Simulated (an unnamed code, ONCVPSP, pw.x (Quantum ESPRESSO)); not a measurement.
## pw.x on fcc Ta: one setting changed

Potential: optimised norm-conserving Vanderbilt (ONCV), ONCVPSP 4.0.1.1 (patched build), PBE; core [Kr] 4d10 4f14, reference 5s2 5p6 5d3 6s1.5 6p0.5; waves: 5s+6s: rc 1.45 bohr, ncon 4, nbas 9, qcut 7.4 1/bohr, 2 projectors; 5p+6p: rc 2.10 bohr, ncon 4, nbas 7, qcut 6.7 1/bohr, 2 projectors; 5d: rc 1.80 bohr, ncon 4, nbas 7, qcut 5.6 1/bohr, 2 projectors, debl 2.5 Ha; local part: polynomial inside 0.90 bohr (lpopt 4, dvloc0 1 Ha); core correction: Teter function, fcfact 3.75, rcfact 1.3.

The reference run (k-mesh 13³, cutoffs 65/260 Ry, Fermi–Dirac 0.01 Ry, mixing_beta 0.4, conv_thr 1e-9, no spin) gives -2.94 GPa at 18.931 Å³/atom, where all-electron LAPW gives -0.85 GPa. This run, with its own iteration cap, changes nbnd to 5, a wrong or extreme entry chosen on purpose.

```
&control
  calculation='scf', prefix='x', pseudo_dir='./', outdir='./tmp', tstress=.true., disk_io='none'
/
&system
  ibrav=0, nat=1, ntyp=1, ecutwfc=65, ecutrho=260, nbnd=5,
  occupations='smearing', smearing='fd', degauss=0.01
/
&electrons
  conv_thr=1e-09, mixing_beta=0.4, electron_maxstep=70
/
ATOMIC_SPECIES
Ta 1.0 Ta.UPF
CELL_PARAMETERS angstrom
  0.00000000 2.11534489 2.11534489
  2.11534489 0.00000000 2.11534489
  2.11534489 2.11534489 0.00000000
ATOMIC_POSITIONS crystal
Ta 0.0000 0.0000 0.0000
K_POINTS automatic
13 13 13 0 0 0
```

```bash
pw.x < Ta.scf.in > Ta.scf.out
```

Question: How does the run end?

Answer: It stops with "setup: too few bands". There must be at least as many bands as half the electrons, and more with smearing.

```
Error in routine setup (1):
     too few bands
```

The run took about 0.1 s on one core of a shared host (Neoverse-N1, 64 threads, 124 GiB, load 56).

Quantum ESPRESSO was version 7.5.
